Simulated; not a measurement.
# Sr2IrO4: reading a single point

```
Sr Ir O
1.0
     3.83093    3.83093    0.00000
    -3.83093    3.83093    0.00000
     1.91547    1.91547   -6.32048
Sr Ir O
4 2 8
Direct
  0.35600 0.00000 0.28800
  0.85600 0.50000 0.28800
  0.14400 0.50000 0.71200
  0.64400 0.00000 0.71200
  0.00000 0.00000 0.00000
  0.50000 0.50000 0.00000
  0.25000 0.25000 0.00000
  0.75000 0.75000 0.00000
  0.25000 0.75000 0.00000
  0.75000 0.25000 0.00000
  0.15700 0.00000 0.68600
  0.65700 0.50000 0.68600
  0.34300 0.50000 0.31400
  0.84300 0.00000 0.31400
```

Level: PBE, collinear spin; 420 eV; 4×4×4 Γ-centred mesh; fermi-dirac occupations (width 0.1 eV); the program, fixed geometry.

The state carries no moments; the state need not be the lowest.

Task: Is it stable against the elements?

Result: -1.87 eV an atom against the elements' usual phases (free molecules for gases, crystals otherwise, with no correction for O₂ or N₂), so it is bound against them; other compounds may still compete. Relaxing would lower it.

Task: Describe some of the short contacts.

Result: Ir–O at 1.92 Å: least valence density 0.98 e/Å³ and ELF 0.21 there. Sr–O at 2.52 Å: least valence density 0.23 e/Å³ and ELF 0.08 there. Both are smooth PAW fields, read partly inside the augmentation spheres.

Task: What does the stress say?

Result: The pressure is 13.6 GPa (compression positive), so with the atoms held at these fractions the cell would first expand; the forces are large, so a full relaxation may end otherwise. The principal stresses 12.8, 14.0, 14.0 GPa differ, so its shape would change too.

Task: Give the Bader charges.

Result: Bader charges in e: Sr +1.55, Ir +1.75, O -1.29 to -1.13. In the mean Ir gives up most and O takes most.

Task: Where is the largest force?

Result: The largest is on O14 (and as large on other atoms): 1.80 eV/Å, components (0.00, 0.00, -1.80). It makes 180° with the line to a nearest neighbour, Ir5 at 1.98 Å, pointing away from it.

Task: What happens at the Fermi level?

Result: It is a metal, with about 7.5 states/eV a cell as the mean within 0.25 eV of the Fermi level, mostly Ir d (56 %) and O p (37 %).

Origin: a known structure type with other elements, at an estimated volume, so it need not be a known compound. Caveats: correlation that this level lacks may open a gap in such a compound; the k mesh is coarse if the cell is a metal; atoms or cell far from equilibrium.

The run behind this (14 atoms in its input) took 2.5 min on 2 threads (processor not recorded). The program was a development build.
